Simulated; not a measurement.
The calculation used DFT PBE, scalar-relativistic, plane waves, PAW. Each cell gets a short relaxation within its symmetry: 420 eV, a coarse mesh through Γ, smearing of 0.2 eV, at most 16 steps to 0.08 eV/Å and 0.8 GPa. No spin polarisation. Energies are free energies per atom, good to about 0.1 eV/atom between metallic cells, end volumes are rough, and groups of ends are read at 0.1 Å.

Two unrelaxed guesses for Al₂In₃Sb₂P:

A.

```cif
data_structure
_symmetry_space_group_name_H-M 'P6/mmm'
_symmetry_Int_Tables_number 191
_cell_length_a 5.5720
_cell_length_b 5.5720
_cell_length_c 7.1202
_cell_angle_alpha 90.000
_cell_angle_beta 90.000
_cell_angle_gamma 120.000
_cell_volume 191.45
loop_
_atom_site_label
_atom_site_type_symbol
_atom_site_symmetry_multiplicity
_atom_site_Wyckoff_symbol
_atom_site_fract_x
_atom_site_fract_y
_atom_site_fract_z
_atom_site_occupancy
Al1 Al 2 e 0.00000 0.00000 0.34340 1
In1 In 3 f 0.50000 0.00000 0.00000 1
Sb1 Sb 2 d 0.33333 0.66667 0.50000 1
P1 P 1 a 0.00000 0.00000 0.00000 1
```

B.

```cif
data_structure
_symmetry_space_group_name_H-M 'P4mm'
_symmetry_Int_Tables_number 99
_cell_length_a 4.3898
_cell_length_b 4.3898
_cell_length_c 9.8548
_cell_angle_alpha 90.000
_cell_angle_beta 90.000
_cell_angle_gamma 90.000
_cell_volume 189.91
loop_
_atom_site_label
_atom_site_type_symbol
_atom_site_symmetry_multiplicity
_atom_site_Wyckoff_symbol
_atom_site_fract_x
_atom_site_fract_y
_atom_site_fract_z
_atom_site_occupancy
Al1 Al 2 c 0.50000 0.00000 0.03009 1
In1 In 1 b 0.50000 0.50000 0.34316 1
In2 In 2 c 0.50000 0.00000 0.25554 1
Sb1 Sb 2 c 0.50000 0.00000 0.61220 1
P1 P 1 b 0.50000 0.50000 0.97168 1
```

Question: Does the order of the two change on relaxation?

Answer: As given, A is lower by 0.67 eV/atom. Relaxed, B is lower by 0.24 eV/atom, so the order turns round. A goes from P6/mmm at 23.9 Å³/atom to P6/mmm at 27.5 Å³/atom and gains 0.13 eV/atom. B goes from P4mm at 23.7 Å³/atom to P4mm at 26.6 Å³/atom and gains 1.04 eV/atom. The closest pair in A goes from Al–Al at 2.23 Å to Al–P at 2.33 Å. The closest pair in B goes from Al–In at 2.22 Å to Al–P at 2.49 Å. At the end: counting P or Sb atoms around Al and In (for each partner element, those within 1.25 times its shortest distance or 1.15 times the sum of covalent radii, where it is the nearest in units of that sum or under 1.3; a plus sign parts groups by distance over the sum of covalent radii; the shortest distance is added where it exceeds 1.18 times the sum of covalent radii; a slash parts the counts of unlike sites), A has Al 1, In 2 from 3.0 Å and B has Al 2, In 4/1+4 from 4.7 Å. B holds Sb–Sb nets (shortest 3.05 Å); in A the shortest Sb–Sb distance is 3.45 Å. The lowest end among all the guesses of this search lies 0.24 eV/atom under the better of the two.

Weakly bound directions are ill-defined at this level, which has no dispersion term (P4mm), and this can change margins and order among such cells. Spin–orbit coupling, which can matter for Sb, is left out.

Cost: of two of the runs behind this (PBE cell relaxation; inputs of 8 atoms), the shorter took 24 s of wall time and the longer 78 s, on one thread of Intel Xeon Platinum 8488C (Sapphire Rapids). Launch command: `dft run input.yaml --threads 1 --pin off --max-ram 2560MiB --backend cpu --events-out ev --progress --plain --runs-dir out`. The hosts were shared with other jobs. The program was a development build.
